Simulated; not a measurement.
The elements of this relaxed trial crystal are hidden behind letters.

```
lattice vectors (Å)
   4.1522    0.0000    0.0000
  -2.0761    3.5959    0.0000
   0.0000    0.0000   10.4425
fractional positions
X 0.0000 0.0000 0.8829
X 0.0000 0.0000 0.1171
Z 0.0000 0.0000 0.6354
Z 0.0000 0.0000 0.3646
Q 0.5000 0.0000 0.5000
Q 0.0000 0.5000 0.5000
Q 0.5000 0.5000 0.5000
Q 0.5000 0.0000 0.0000
Q 0.0000 0.5000 0.0000
Q 0.5000 0.5000 0.0000
```

The calculation used DFT PBE, scalar-relativistic, plane waves, PAW. Settings of the last relaxation (10-atom cell): 420 eV, 12×12×4 k points, Gaussian smearing of 0.10 eV, no spin polarisation.

```
Space group                                 : P6/mmm (No. 191)
Conventional cell                           : a = 4.152 Å, c = 10.443 Å
Volume per atom                             : 15.59 Å³
Density                                     : 4.86 g/cm³
Energy over the elements                    : +0.31 eV/atom
Gap on the 12×12×4 mesh of the 10-atom cell : 0 eV (a metal)
```

Energies are uncorrected and count from the elements' standard states at the same level.

Question: X is a d-block element of period 4, Z is a p-block element of period 5 and Q is a p-block element of period 2. Which elements are they?

Answer: X = Zn, Z = In, Q = O, so the formula is ZnInO3. Density times volume gives a mean mass of 4.86 × 15.59/1.6605 = 45.6 u per atom, and this set has 45.6 u. Zn is surrounded by 6 O at 2.41 Å, 1 Zn at 2.45 Å and 1 In at 2.58 Å; around In lie 6 O at 2.51 Å, 1 Zn at 2.58 Å and 1 In at 2.83 Å; O on its first site has 4 O at 2.08 Å and 4 In at 2.51 Å; 1 more site not described. Other sets within the hints have nearly the same mass, so mass alone doesn't settle it; this one was computed.

Symmetry constrained the relaxation, so the result can be a saddle point. Another cell of ZnInO3 relaxed alike but with spin, in P6_3/mmc, lies 1.45 eV/atom lower, so this cell isn't the stable form at this level.

Wall times with 10 atoms in the input, where recorded: PBE single point (3 runs), 2.2 to 12 s each; PBE cell relaxation (3 runs), 26 to 78 s each. They ran on one thread of AMD EPYC 9R45 (Zen 5). Launch command: `dft run input.yaml --threads 1 --pin off --max-ram 2560MiB --backend cpu --events-out ev --progress --plain --runs-dir out`. Each time covers all that its run computed. The hosts were shared, so the times are rough. The program was a development build.
